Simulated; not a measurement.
**ScAs: a single-point run**

Wanted: a converged single-point run for ScAs, and a check of what comes out. The structure is shown as the input types it.

Method: density functional or hybrid calculation with the settings of its input, plane waves (as first typed).

6 further runs of the same task are left out: 6 that didn't finish.

## Step 1: The starting structure

It takes space group Fm-3m (No. 225, cubic). The conventional cell has a = 5.474 Å, b = 5.474 Å, c = 5.474 Å, α = 90.00°, β = 90.00°, γ = 90.00°. Sc (site symmetry m-3m) has 6 As at 2.74 Å as nearest neighbours. Around As (site symmetry m-3m) lie 6 Sc at 2.74 Å.

Coordinates:

```cif
data_structure
_symmetry_space_group_name_H-M 'P 1'
_symmetry_Int_Tables_number 1
_cell_length_a 3.8709
_cell_length_b 3.8709
_cell_length_c 3.8709
_cell_angle_alpha 60.000
_cell_angle_beta 60.000
_cell_angle_gamma 60.000
_cell_volume 41.01
loop_
_atom_site_label
_atom_site_type_symbol
_atom_site_fract_x
_atom_site_fract_y
_atom_site_fract_z
_atom_site_occupancy
Sc1 Sc 0.00000 0.00000 0.00000 1
As1 As 0.50000 0.50000 0.50000 1
```

## Step 2: Running it

input.yaml

```yaml
crystal:
  lattice:
    - [0.0, 2.7371433426, 2.7371433426]
    - [2.7371433426, 0.0, 2.7371433426]
    - [2.7371433426, 2.7371433426, 0.0]
  atoms:
    - { symbol: Sc, position: [0.0, 0.0, 0.0] }
    - { symbol: As, position: [0.5, 0.5, 0.5] }
kpoints:
  mp_grid: { grid: [6, 6, 6] }
hamiltonian:
  xc: pbesol
scf:
  occupations: { method: cold, width: 1.5 }
  n_extra_bands: 4
output:
  forces: true
  stress: true
  eigenvalues: true
```

Command:

```bash
> dft run input.yaml --threads 4 --pin off --max-ram 3686MiB --backend cpu --events-out ev --progress --plain --runs-dir out
```

**Question.** How will this run end, and is anything wrong with its input?

The program finished normally. That alone doesn't make the input a sound one.

Look at the input: scf.occupations.method is cold; scf.occupations.width is 1.5. Occupations are smeared over electronvolts, wider than many features of the bands.

Run again and compare: set scf.occupations.method to fermi_dirac and scf.occupations.width to 0.02.

Of two timed runs behind this (inputs of 2 atoms), the shorter took 1.4 s of wall time and the longer 1.5 s, on 4 threads (processor not recorded). For example: PBEsol single point, 1.5 s. The program was a development build.
